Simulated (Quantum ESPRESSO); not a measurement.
AlCl:

```xyz
2
Lattice="0.0000 2.8486 2.8486 2.8486 0.0000 2.8486 2.8486 2.8486 0.0000" Properties=species:S:1:pos:R:3 pbc="T T T"
Al    2.8486    2.8486    2.8486
Cl    0.0000    0.0000    0.0000
```

The cell was built by a generator and needn't be a form met in nature.

Base run:

* Program: Quantum ESPRESSO 7.5
* Functional: AM05
* Potentials or basis: SG15 PBE 1.2
* Cutoff: 1020 eV
* Density cutoff: 4082 eV
* k mesh: 8 × 8 × 8
* Occupations: fermi-dirac, width 0.05 eV
* Spin: no spin polarisation

Its results: pressure 4.3 GPa.

Task: The run is repeated on the same cell with these changes: functional from AM05 to LDA. What comes out?

Result: Pressure 2.4 GPa.

LDA binds more tightly than AM05, so the same cell stands under less pressure.

Caveats: the potentials were made for another functional, which shifts forces and pressure; this potential file gives levels or pressures that part from those of other sets.

Wall times with 2 atoms in the input: LDA band structure, 53 s; AM05 band structure, 54 s. They ran on one thread of Arm Neoverse V2. Each time covers all that its run computed. The hosts were shared with other jobs.
